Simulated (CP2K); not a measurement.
# PtS under changes of volume

One of the cells (24.273 Å³/atom); the others are scaled copies at fixed shape and fractional positions:

```
CELL_PARAMETERS angstrom
4.09473 0.00000 0.00000
2.04736 3.54614 0.00000
2.04736 1.18205 3.34333
ATOMIC_POSITIONS crystal
Pt 0.00000 0.00000 0.00000
S 0.25000 0.25000 0.25000
```

The cell comes from a database or a generator and needn't be the stable form of this composition.

```yaml
Program: CP2K 2026.2
Functional: PBE
Potentials_or_basis: POTENTIAL_UZH Pt GTH-PBE-q18, S GTH-PBE-q6; TZVP-MOLOPT-PBE-GTH basis
Density_cutoff: 6123 eV
k_mesh: 8 × 8 × 8
Occupations: fermi-dirac, width 0.05 eV
Spin: no spin polarisation
```

```csv
volume (Å³/atom),energy over the lowest point (meV/atom),pressure (GPa)
22.817,0.00,-10.8
23.302,34.39,-11.8
23.788,71.72,-12.7
24.273,?,?
24.759,153.42,-14.1
25.244,197.01,-14.6
25.730,242.01,-15.0
```

Problem. What does the run at 24.273 Å³/atom give?

Solution. Energy over the lowest point 111.53 meV/atom; pressure -13.4 GPa.

Worked out: A Birch-Murnaghan fit of order 3 (a polynomial in V^(-2/3)) to the other rows has no minimum within the range. It gives 111.51 meV/atom at 24.273 Å³/atom, against the run's 111.53, and -dE/dV = -13.5 GPa, against -13.4.

Energies are extrapolated to zero smearing.

Caveats: the basis of atomic orbitals isn't converged, which shifts pressures, moduli and gaps.

Timing: 7 timed runs behind this (PBE single point; inputs of 2 atoms) took 19 to 27 s of wall time each (median 20 s), on one thread of Arm Neoverse V1. Launch command: `OMP_NUM_THREADS=1 cp2k.psmp -i pts_eos.inp -o pts_eos.out`. The hosts were shared with other jobs.
